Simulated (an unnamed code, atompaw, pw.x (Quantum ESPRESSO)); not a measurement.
**pw.x on bcc Zr: one setting changed**

Potential: PAW, atompaw 4.2.0.5, PBEsol; core [Kr], reference 4d2 5s2 5p0; waves: 5s (bound): rc 3.00 bohr; 5s channel at 3.3 Ry: rc 3.00 bohr; 5p (bound, empty): rc 3.00 bohr; 5p channel at 2.95 Ry: rc 3.00 bohr; 4d (bound): rc 3.00 bohr; 4d channel at 0.55 Ry: rc 3.00 bohr; local part: bessel scheme, radius 2.08 bohr; core correction: smooth core density matched at 2.40 bohr; augmentation: sinc compensation charge, radius 2.45 bohr; PAW radius 3.00 bohr; waves and projectors: custom rrkj gramschmidtortho.

The reference run (k-mesh 13³, cutoffs 40/400 Ry, Fermi–Dirac 0.01 Ry, mixing_beta 0.4, conv_thr 1e-9, no spin) gives 0.02 GPa at 22.176 Å³/atom, where all-electron LAPW gives -0.86 GPa. This run, with its own iteration cap, changes ecutwfc to 5, a wrong or extreme entry chosen on purpose.

```
&control
  calculation='scf', prefix='x', pseudo_dir='./', outdir='./tmp', tstress=.true., disk_io='none'
/
&system
  ibrav=0, nat=1, ntyp=1, ecutwfc=5, ecutrho=400, nbnd=9,
  occupations='smearing', smearing='fd', degauss=0.01
/
&electrons
  conv_thr=1e-09, mixing_beta=0.4, electron_maxstep=70
/
ATOMIC_SPECIES
Zr 1.0 Zr.UPF
CELL_PARAMETERS angstrom
  -1.76986880 1.76986880 1.76986880
  1.76986880 -1.76986880 1.76986880
  1.76986880 1.76986880 -1.76986880
ATOMIC_POSITIONS crystal
Zr 0.0000 0.0000 0.0000
K_POINTS automatic
13 13 13 0 0 0
```

```bash
pw.x < Zr.scf.in > Zr.scf.out
```

Question: How does the run end?

Answer: It stops with "cdiaghg: S matrix not positive definite".

```
Message from routine setup:
     using ibrav=0 with symmetry is DISCOURAGED, use correct ibrav instead
     lattice parameter (alat)  =       5.7930  a.u.
     unit-cell volume          =     149.6511 (a.u.)^3
     number of electrons       =         4.00
     number of Kohn-Sham states=            9
     kinetic-energy cutoff     =       5.0000  Ry
     charge density cutoff     =     400.0000  Ry
     scf convergence threshold =      1.0E-09
     Exchange-correlation= SLA PW PSX PSC
     number of k points=    84  Fermi-Dirac smearing, width (Ry)=  0.0100
     iteration #  1     ecut=     5.00 Ry     beta= 0.40
     Error in routine cdiaghg (31):
     S matrix not positive definite
```

The run took about 2.3 s on one core of a shared host (Intel(R) Xeon(R) Platinum 8488C, 96 threads, 372 GiB, load 68).

Quantum ESPRESSO was version 7.5.
